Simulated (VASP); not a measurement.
# TlBr (Fm-3m) in VASP: notebook

The runs below take TlBr through single point, relaxation of cell and atoms, with PBE, HSE06.

Everything below comes from runs of VASP 6.6.1. Logs are shortened: lines on timing, memory, paths and dates and some standing lists are left out, and cuts for length are marked.

### Step 1. The crystal as given

The structure is cubic, space group Fm-3m (No. 225). Conventional cell: a = 6.771 Å, b = 6.771 Å, c = 6.771 Å, α = 90.00°, β = 90.00°, γ = 90.00°. Tl (site symmetry m-3m) is surrounded by 6 Br at 3.39 Å. Br (site symmetry m-3m) has 6 Tl at 3.39 Å as nearest neighbours.

The cell was built by a generator and needn't be a form met in nature.

### Step 2. Single point, PBE

INCAR

```
SYSTEM = TlBr
PREC = Accurate
ENCUT = 520
EDIFF = 1E-7
ISMEAR = -1
SIGMA = 0.02
LREAL = .False.
LASPH = .True.
NELM = 100
ALGO = Normal
ISIF = 2
LWAVE = .False.
LCHARG = .False.
GGA = PE
NBANDS = 17
```

KPOINTS

```
Automatic mesh
0
Gamma
  8 8 8
  0 0 0
```

POSCAR

```
TlBr
1.0
    0.0000000000      3.3857452266      3.3857452266
    3.3857452266      0.0000000000      3.3857452266
    3.3857452266      3.3857452266      0.0000000000
Tl Br
1 1
Direct
    0.0000000000      0.0000000000      0.0000000000
    0.5000000000      0.5000000000      0.5000000000
```

Potentials or basis: VASP PAW PBE potentials, release 64 (Tl_d, Br).

Launch:

```
$ cat potpaw_PBE.64/Tl_d/POTCAR potpaw_PBE.64/Br/POTCAR > POTCAR
$ mpirun -np 1 vasp_std > vasp.out
```

OUTCAR:

```text
SYSTEM = TlBr
   PREC = Accurate
   ENCUT = 520
   EDIFF = 1E-7
   ISMEAR = -1
   LREAL = .False.
   LASPH = .True.
   NELM = 100
   ISIF = 2
   GGA = PE

 ion  position               nearest neighbor table
   1  0.000  0.000  0.000-   2 3.39   2 3.39   2 3.39   2 3.39   2 3.39   2 3.39
   2  0.500  0.500  0.500-   1 3.39   1 3.39   1 3.39   1 3.39   1 3.39   1 3.39

  LATTYP: Found a face centered cubic cell.
 ALAT       =     6.7714904532

  Lattice vectors:

 A1 = (   0.0000000000,   3.3857452266,   3.3857452266)
 A2 = (   3.3857452266,   0.0000000000,   3.3857452266)
 A3 = (   3.3857452266,   3.3857452266,   0.0000000000)

Analysis of symmetry for initial positions (statically):
=====================================================================
 Subroutine PRICEL returns:
 Original cell was already a primitive cell.

 Routine SETGRP: Setting up the symmetry group for a
 face centered cubic supercell.

 Subroutine GETGRP returns: Found 48 space group operations
 (whereof 48 operations were pure point group operations)
 out of a pool of 48 trial point group operations.

The static configuration has the point symmetry O_h .

Analysis of symmetry for dynamics (positions and initial velocities):
=====================================================================
 Subroutine PRICEL returns:
 Original cell was already a primitive cell.

 Routine SETGRP: Setting up the symmetry group for a
 face centered cubic supercell.

 Subroutine GETGRP returns: Found 48 space group operations
 (whereof 48 operations were pure point group operations)
 out of a pool of 48 trial point group operations.

The dynamic configuration has the point symmetry O_h .

 Subroutine INISYM returns: Found 48 space group operations
 (whereof 48 operations are pure point group operations),
 and found     1 'primitive' translations

----------------------------------------------------------------------------------------

                                     Primitive cell

  volume of cell :      77.6234

  direct lattice vectors                    reciprocal lattice vectors
     0.000000000  3.385745227  3.385745227    -0.147677975  0.147677975  0.147677975
     3.385745227  0.000000000  3.385745227     0.147677975 -0.147677975  0.147677975
     3.385745227  3.385745227  0.000000000     0.147677975  0.147677975 -0.147677975

  length of vectors
     4.788166818  4.788166818  4.788166818     0.255785756  0.255785756  0.255785756

  position of ions in fractional coordinates (direct lattice)
     0.000000000  0.000000000  0.000000000
     0.500000000  0.500000000  0.500000000

  ion indices of the primitive-cell ions
   primitive index   ion index
                 1           1
                 2           2

----------------------------------------------------------------------------------------

 KPOINTS: Automatic mesh

Automatic generation of k-mesh.
 Grid dimensions read from file:
 generate k-points for:    8    8    8

 Generating k-lattice:

  Cartesian coordinates                     Fractional coordinates (reciprocal lattice)
    -0.018459747  0.018459747  0.018459747     0.125000000  0.000000000  0.000000000
     0.018459747 -0.018459747  0.018459747     0.000000000  0.125000000  0.000000000
     0.018459747  0.018459747 -0.018459747     0.000000000  0.000000000  0.125000000

  Length of vectors
     0.031973220  0.031973220  0.031973220

  Shift w.r.t. Gamma in fractional coordinates (k-lattice)
     0.000000000  0.000000000  0.000000000

 Subroutine IBZKPT returns following result:
 ===========================================

 Found     29 irreducible k-points:

 Following reciprocal coordinates:
            Coordinates               Weight
  0.000000  0.000000  0.000000      1.000000
  0.125000  0.000000  0.000000      8.000000
  0.250000  0.000000  0.000000      8.000000
  0.375000  0.000000  0.000000      8.000000
  0.500000  0.000000  0.000000      4.000000
  0.125000  0.125000  0.000000      6.000000
[... 16 lines left out ...]
  0.500000  0.250000  0.125000     48.000000
 -0.375000  0.250000  0.125000     24.000000
 [... further k-points ...]
   k-points           NKPTS =     29   k-points in BZ     NKDIM =     29   number of bands    NBANDS=     17
   number of dos      NEDOS =    301   number of ions     NIONS =      2
   total plane-waves  NPLWV =  46656
   dimension x,y,z NGX =    36 NGY =   36 NGZ =   36
   dimension x,y,z NGXF=    72 NGYF=   72 NGZF=   72
   ions per type =               1   1
   NGX,Y,Z   is equivalent  to a cutoff of  12.50, 12.50, 12.50 a.u.
   NGXF,Y,Z  is equivalent  to a cutoff of  25.00, 25.00, 25.00 a.u.
 SYSTEM =  TlBr
   PREC   = accura    normal or accurate (medium, high low for compatibility)
   ISTART =      0    job   : 0-new  1-cont  2-samecut
   ICHARG =      2    charge: 1-file 2-atom 10-const
   ISPIN  =      1    spin polarized calculation?
   LNONCOLLINEAR =      F non collinear calculations
   LSORBIT =      F    spin-orbit coupling
   LASPH  =      T    aspherical Exc in radial PAW
   ENCUT  =  520.0 eV  38.22 Ry    6.18 a.u.   8.90  8.90  8.90*2*pi/ulx,y,z
   NELM   =    100;   NELMIN=  2; NELMDL= -5     # of ELM steps
   EDIFF  = 0.1E-06   stopping-criterion for ELM
   LREAL  =      F    real-space projection
   EDIFFG = 0.1E-05   stopping-criterion for IOM
   NSW    =      0    number of steps for IOM
   IBRION =     -1    ionic relax: 0-MD 1-quasi-New 2-CG
   NFREE  =      0    steps in history (QN), initial steepest desc. (CG)
   ISIF   =      2    stress and relaxation
   ISYM   =      2    0-nonsym 1-usesym 2-fastsym
   POTIM  = 0.5000    time-step for ionic-motion
   TEBEG  =    0.0;   TEEND  =   0.0 temperature during run
   PSTRESS=    0.0 pullay stress
   NELECT =      20.0000    total number of electrons
   NUPDOWN=      -1.0000    fix difference up-down
   EMIN   =  10.00;   EMAX   =-10.00  energy-range for DOS
   EFERMI =   0.00;   METHOD = LEGACY
   ISMEAR =    -1;   SIGMA  =   0.02  broadening in eV -4-tet -1-fermi 0-gaus
   EFERMI_NEDOS =   21; number of points for ismear=-14 and -15
   IALGO  =     38    algorithm
   IMIX   =      4    mixing-type and parameters
     AMIX     =   0.40;   BMIX     =  1.00
     AMIX_MAG =   1.60;   BMIX_MAG =  1.00
  volume/ion in A,a.u.               =      38.81       261.91
  Fermi-wavevector in a.u.,A,eV,Ry     =   1.041727  1.968578 14.764974  1.085195
  Thomas-Fermi vector in A             =   2.176361
   LORBIT       =      0    0 simple, 1 ext, 2 COOP (PROOUT), +10 PAW based schemes
   GGA     = PE    functional components
   LHFCALC =     F    Hartree Fock is set to
   AEXX    =    0.0000 exact exchange contribution
   IVDW    =     0    specifies the selected vdW correction
   LEPSILON=     F    determine dielectric tensor
   LRPA    =     F    only Hartree local field effects (RPA)
 non-spin polarized calculation
  energy-cutoff  :      520.00
  volume of cell :       77.62
 maximum number of plane-waves:      2120
   NGX = 17   NGY = 17   NGZ = 17

 number of electron      20.0000007 magnetization

 Free energy of the ion-electron system (eV)
  ---------------------------------------------------
  ext. energy  EPLUGINS =         0.00000000
  ---------------------------------------------------
  free energy    TOTEN  =        -5.63655982 eV

  energy without entropy =       -5.63655982  energy(sigma->0) =       -5.63655982

 E-fermi :   1.3304     XC(G=0):  -7.8550

 val. band max:        0.9465179348   @ k =   0.5000   0.0000   0.0000
 cond. band min:       3.2520497687   @ k =   0.5000   0.0000   0.0000
 fundamental gap:      2.3055318339
 Fermi energy:         1.3303676609

 k-point     1 :       0.0000    0.0000    0.0000
  band No.  band energies     occupation
      1     -12.6073      2.00000
      2      -8.9824      2.00000
      3      -8.9824      2.00000
      4      -8.9824      2.00000
      5      -8.9724      2.00000
      6      -8.9724      2.00000
[... 9 lines left out ...]
     16       9.1844      0.00000
     17       9.4401      0.00000

 k-point     2 :       0.1250    0.0000    0.0000
  band No.  band energies     occupation
      1     -12.5885      2.00000
      2      -8.9822      2.00000
      3      -8.9811      2.00000
      4      -8.9811      2.00000
      5      -8.9739      2.00000
      6      -8.9739      2.00000
[... 9 lines left out ...]
     16       9.4550      0.00000
     17      10.5105      0.00000

 k-point     3 :       0.2500    0.0000    0.0000
  band No.  band energies     occupation
      1     -12.5426      2.00000
      2      -8.9874      2.00000
      3      -8.9874      2.00000
      4      -8.9819      2.00000
      5      -8.9677      2.00000
      6      -8.9677      2.00000
[... 9 lines left out ...]
     16      10.1241      0.00000
     17      12.1269      0.00000

 k-point     4 :       0.3750    0.0000    0.0000
  band No.  band energies     occupation
      1     -12.4956      2.00000
      2      -8.9961      2.00000
      3      -8.9961      2.00000
      4      -8.9821      2.00000
      5      -8.9591      2.00000
      6      -8.9591      2.00000
[... 9 lines left out ...]
     16      11.1161      0.00000
     17      12.3894      0.00000
[... 343 lines left out ...]
      1     -12.5197      2.00000
      2      -8.9847      2.00000
      3      -8.9803      2.00000
      4      -8.9770      2.00000
      5      -8.9663      2.00000
      6      -8.9549      2.00000
[... 9 lines left out ...]
     16      11.0931      0.00000
     17      11.7939      0.00000

 k-point    23 :       0.5000    0.2500    0.1250
  band No.  band energies     occupation
      1     -12.4895      2.00000
      2      -8.9861      2.00000
      3      -8.9801      2.00000
      4      -8.9740      2.00000
      5      -8.9587      2.00000
      6      -8.9454      2.00000
[... 9 lines left out ...]
     16      11.6784      0.00000
     17      12.3662      0.00000

 k-point    24 :      -0.3750    0.2500    0.1250
  band No.  band energies     occupation
      1     -12.4769      2.00000
      2      -8.9887      2.00000
      3      -8.9759      2.00000
      4      -8.9750      2.00000
      5      -8.9545      2.00000
      6      -8.9420      2.00000
[... 9 lines left out ...]
     16      12.2891      0.00000
     17      12.4761      0.00000

 [... further k-points ...]
[... 5 lines left out ...]
  --------------------------------------------------------------------------------------
  -------------------------------------------------------------------------------------
  Total       -0.0032956     -0.0032956     -0.0032956      0.0000000      0.0000000      0.0000000
  in kB       -0.0680233     -0.0680233     -0.0680233      0.0000000      0.0000000      0.0000000
  external PRESSURE =      -0.0680233 kB  Pullay stress =       0.0000000 kB

 VOLUME and BASIS-vectors are now :
 -----------------------------------------------------------------------------
  energy-cutoff  :      520.00
  volume of cell :       77.62
      direct lattice vectors                 reciprocal lattice vectors
     0.000000000  3.385745227  3.385745227    -0.147677975  0.147677975  0.147677975
     3.385745227  0.000000000  3.385745227     0.147677975 -0.147677975  0.147677975
     3.385745227  3.385745227  0.000000000     0.147677975  0.147677975 -0.147677975

 POSITION                                       TOTAL-FORCE (eV/Angst)
 -----------------------------------------------------------------------------------
      0.00000      0.00000      0.00000         0.000000      0.000000      0.000000
      3.38575      3.38575      3.38575         0.000000     -0.000000     -0.000000
 -----------------------------------------------------------------------------------
    total drift:                                0.000000      0.000000      0.000000

  FREE ENERGIE OF THE ION-ELECTRON SYSTEM (eV)
  ---------------------------------------------------
  free  energy   TOTEN  =        -5.6365598212 eV

  energy  without entropy=       -5.6365598212  energy(sigma->0) =       -5.63655982
```

Wall time 37 s (1 thread of AMD EPYC 7R13 (Zen 3), shared host); peak memory 0.19 GiB.

What came out:

```
Free energy            : -5.6366 eV
Pressure               : 0.0 GPa
Band gap on the k mesh : 2.31 eV, direct
```

Levels at points of the mesh, in eV from the valence-band top:
| k point | band 6 | band 7 | band 8 | band 9 | band 10 | band 11 | band 12 | band 13 | band 14 | band 15 |
| --- | --- | --- | --- | --- | --- | --- | --- | --- | --- | --- |
| (0.00, 0.00, 0.00) | -9.92 | -4.10 | -1.42 | -1.42 | -1.42 | 6.12 | 6.12 | 6.12 | 8.24 | 8.24 |
| (0.50, 0.00, 0.00) | -9.90 | -4.91 | -1.29 | -1.29 | 0.00 | 2.31 | 4.23 | 4.23 | 8.93 | 10.74 |
| (0.50, 0.50, 0.00) | -9.84 | -3.80 | -2.67 | -1.91 | -1.91 | 5.17 | 5.87 | 5.87 | 6.04 | 10.53 |

Caveat: spin-orbit coupling is left out, which as a rule narrows the gap of such compounds by several tenths of an eV. A k mesh can miss the band edges.

### Step 3. Relaxation of cell and atoms, PBE

This run uses another cell than the first one, of 19.82 Å³/atom, 0.511 times its volume.

INCAR

```
PREC = Accurate
ENCUT = 600
EDIFF = 1E-6
ISMEAR = -1
SIGMA = 0.02
LREAL = F
LASPH = T
NELM = 100
ALGO = Normal
ISIF = 3
LWAVE = F
LCHARG = F
GGA = PE
IBRION = 2
NSW = 80
EDIFFG = -0.005
```

KPOINTS

```
regular mesh
0
Gamma
  8 8 8
```

POSCAR

```
TlBr
1.0
    0.0000000000      2.7064580000      2.7064580000
    2.7064580000      0.0000000000      2.7064580000
    2.7064580000      2.7064580000      0.0000000000
Tl Br
1 1
Direct
    0.0000000000      0.0000000000      0.0000000000
    0.5000000000      0.5000000000      0.5000000000
```

Potentials or basis: VASP PAW PBE potentials, release 64 (Tl_d, Br).

Launch:

```
$ cat potpaw_PBE.64/Tl_d/POTCAR potpaw_PBE.64/Br/POTCAR > POTCAR
$ mpirun -np 1 vasp_std > vasp.out
```

Wall time 2.2 min (1 thread of AMD EPYC 7R13 (Zen 3), shared host); peak memory 0.16 GiB.

It converged, with:

```yaml
Free_energy: -5.6257 eV
Relaxed_volume: 38.57 Å³/atom
Relaxed_cell: a = 4.778 Å, b = 4.778 Å, c = 4.778 Å, α = 60.00°, β = 60.00°, γ = 60.00°
Space_group_after_relaxing_to_0.05_Å: Fm-3m (No. 225)
Energy_gained_by_relaxing: 1722.2 meV/atom
Ionic_steps: 22
Pressure_after_relaxing: 0.0 GPa
Band_gap_on_the_k_mesh: 2.29 eV, direct
```

The path:
```tsv
step	energy change (eV)	largest force (eV/Å)	pressure (GPa)	volume (Å³)
1	0.0000	0.0000	54.83	39.65
2	-3.3251	0.0000	-2.06	92.71
3	-3.4192	0.0000	1.56	71.63
4	-3.4422	0.0000	-0.38	78.99
5	-3.4444	0.0000	-0.04	77.40
6	-3.4440	0.0000	0.17	76.47
7	-3.4440	0.0000	0.18	76.48
8	-3.4440	0.0000	0.17	76.48
9	-3.4440	0.0000	0.17	76.48
10	-3.4440	0.0000	0.17	76.48
11	-3.4440	0.0000	0.17	76.48
12	-3.4440	0.0000	0.17	76.48
13	-3.4440	0.0000	0.17	76.49
14	-3.4440	0.0000	0.17	76.49
15	-3.4440	0.0000	0.18	76.49
16	-3.4440	0.0000	0.19	76.49
17	-3.4440	0.0000	0.16	76.50
18	-3.4441	0.0000	0.16	76.52
19	-3.4441	0.0000	0.16	76.57
20	-3.4442	0.0000	0.12	76.65
21	-3.4443	0.0000	0.08	76.81
22	-3.4444	0.0000	0.01	77.14
```

Final structure:
```xyz
2
Lattice="0.0000 3.3787 3.3787 3.3787 0.0000 3.3787 3.3787 3.3787 0.0000" Properties=species:S:1:pos:R:3 pbc="T T T"
Tl    0.0000    0.0000    0.0000
Br    3.3787    3.3787    3.3787
```

Levels at points of the mesh, in eV from the valence-band top:
```csv
k point,band 7,band 8,band 9,band 10,band 11,band 12,band 13,band 14
"(0.00, 0.00, 0.00)",-4.11,-1.45,-1.45,-1.45,6.13,6.13,6.13,8.23
"(0.50, 0.00, 0.00)",-4.94,-1.31,-1.31,0.00,2.29,4.22,4.22,8.94
"(0.50, 0.50, 0.00)",-3.81,-2.72,-1.94,-1.94,5.17,5.88,5.88,6.02
```

Caveat: the volume moved by over 15 % at a fixed basis, so the end points are rough; spin-orbit coupling is left out, which as a rule narrows the gap of such compounds by several tenths of an eV.

### Step 4. Single point, HSE06

This run uses another cell than the first one, of 38.60 Å³/atom, 0.994 times its volume.

POSCAR

```
TlBr
1.0
    0.0000000000      3.3795127853      3.3795127853
    3.3795127853      0.0000000000      3.3795127853
    3.3795127853      3.3795127853      0.0000000000
Tl Br
1 1
Direct
    0.0000000000      0.0000000000      0.0000000000
    0.5000000000      0.5000000000      0.5000000000
```

INCAR.step1

```
SYSTEM = TlBr
  PREC = Accurate
  ENCUT = 520
  EDIFF = 1E-5
  ISMEAR = -1
  SIGMA = 0.02
  LREAL = .False.
  LASPH = .True.
  NELM = 100
  ALGO = Normal
  ISIF = 2
  LWAVE = .True.
  LCHARG = .False.
  GGA = PE
  NBANDS = 17
```

INCAR.step2

```
SYSTEM = TlBr
  PREC = Accurate
  ENCUT = 520
  EDIFF = 1E-7
  ISMEAR = -1
  SIGMA = 0.02
  LREAL = .False.
  LASPH = .True.
  NELM = 100
  ALGO = Normal
  ISIF = 2
  LWAVE = .False.
  LCHARG = .False.
  GGA = PE
  LHFCALC = .True.
  HFSCREEN = 0.2079
  PRECFOCK = Normal
  ISTART = 1
  NBANDS = 17
```

KPOINTS

```
Automatic mesh
0
Gamma
  4 4 4
  0 0 0
```

Launch:

```
$ cat potpaw_PBE.64/Tl_d/POTCAR potpaw_PBE.64/Br/POTCAR > POTCAR
$ cp INCAR.step1 INCAR
$ mpirun -np 1 vasp_std > vasp.out
$ cp INCAR.step2 INCAR
$ mpirun -np 1 vasp_std > vasp.out
```

It took 21 min on 1 thread of AMD EPYC 7R13 (Zen 3), shared host; peak memory 0.29 GiB.

It converged, with:

```
Free energy            : -6.6708 eV
Pressure               : 0.0 GPa
Band gap on the k mesh : 3.00 eV, direct
```

Levels at points of the mesh, in eV from the valence-band top:
| k point | band 7 | band 8 | band 9 | band 10 | band 11 | band 12 | band 13 | band 14 |
| --- | --- | --- | --- | --- | --- | --- | --- | --- |
| (0.00, 0.00, 0.00) | -4.19 | -1.76 | -1.76 | -1.76 | 7.15 | 7.15 | 7.15 | 9.09 |
| (0.50, 0.00, 0.00) | -5.31 | -1.63 | -1.63 | 0.00 | 3.00 | 5.07 | 5.07 | 9.79 |
| (0.50, 0.50, 0.00) | -3.89 | -3.08 | -2.27 | -2.27 | 6.05 | 6.75 | 6.86 | 6.86 |

Caveat: the PAW data sets were made with another functional, which shifts forces and pressure a little; spin-orbit coupling is left out, which as a rule narrows the gap of such compounds by several tenths of an eV.

### Step 5. The runs side by side

| task | level | cell | k mesh | cutoff (eV) | exchange at q = 0 | grid for exact exchange (PRECFOCK) | screening parameter | gap on the mesh (eV) | pressure (GPa) |
| --- | --- | --- | --- | --- | --- | --- | --- | --- | --- |
| single point | PBE | Fm-3m, 38.81 Å³/atom | 8 × 8 × 8 | 520 | - | - | - | 2.31 | 0.0 |
| relaxation of cell and atoms | PBE | relaxed | 8 × 8 × 8 | 600 | - | - | - | 2.29 | 0.0 |
| single point | HSE06 | Fm-3m, 38.6 Å³/atom | 4 × 4 × 4 | 520 | truncated | Normal | 0.2079 1/A | 3.00 | 0.0 |

Alike in all rows: potentials or basis VASP PAW PBE potentials, release 64 (Tl_d, Br); no spin polarisation; smearing fermi-dirac 0.02 eV.

Caveats: spin-orbit coupling is left out, which as a rule narrows the gap of such compounds by several tenths of an eV; the volume moved by over 15 % at a fixed basis, so the end points are rough (some runs); the PAW data sets were made with another functional, which shifts forces and pressure a little (some runs).

Total energies depend on the potentials used, so only differences within one code and one set of settings carry meaning.
